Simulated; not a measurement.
The elements of this relaxed trial crystal are hidden behind letters.

```
lattice vectors (Å)
   2.1674    1.2513    9.6638
  -2.1674    1.2513    9.6638
   0.0000   -2.5027    9.6638
fractional positions
X 0.8010 0.8010 0.8010
X 0.1990 0.1990 0.1990
X 0.0000 0.0000 0.0000
Z 0.4005 0.4005 0.4005
Z 0.5995 0.5995 0.5995
```

These are results of DFT PBE, scalar-relativistic, plane waves, PAW, not measurements. Cutoff 420 eV, Γ-centred 12×12×12 mesh (5-atom cell), Gaussian smearing of 0.10 eV, no spin polarisation.

```
Space group                                 : R-3m (No. 166)
Conventional cell                           : a = 4.335 Å, c = 28.991 Å
Volume per atom                             : 31.45 Å³
Density                                     : 6.46 g/cm³
Energy over the elements                    : −0.10 eV/atom
Gap on the 12×12×12 mesh of the 5-atom cell : 0 eV (a metal)
```

Energies are uncorrected and count from the elements' standard states at the same level.

**Question.** X is a p-block element of period 5 and Z is a p-block element of period 5. Which elements are they?

**Answer.** X = Sn, Z = Te, so the formula is Sn3Te2, here in the anti-tetradymite type. Density times volume gives a mean mass of 6.46 × 31.45/1.6605 = 122.4 u per atom, and this set has 122.3 u. Sn on a site of symmetry 3m has 3 Sn at 3.13 Å and 3 Te at 3.17 Å; Sn on a site of symmetry -3m is surrounded by 6 Te at 3.17 Å; around Te lie 6 Sn at 3.17 Å. Other sets within the hints have nearly the same mass, so mass alone doesn't settle it; this one was computed.

These runs have no spin–orbit coupling, which can matter for Te. A structure relaxed within its symmetry needn't be a true minimum. Another cell of the same search, in C2/m, lies 87 meV/atom lower, so this cell isn't the stable form at this level.

Timing: 3 of the runs behind this (PBE cell relaxation; inputs of 5 to 10 atoms) took 17 s to 8.2 min of wall time each, on one thread of AMD EPYC 9R45 (Zen 5). Launch command: `dft run input.yaml --threads 1 --pin off --max-ram 2560MiB --backend cpu --events-out ev --progress --plain --runs-dir out`. The hosts were shared, and the program was a development build.
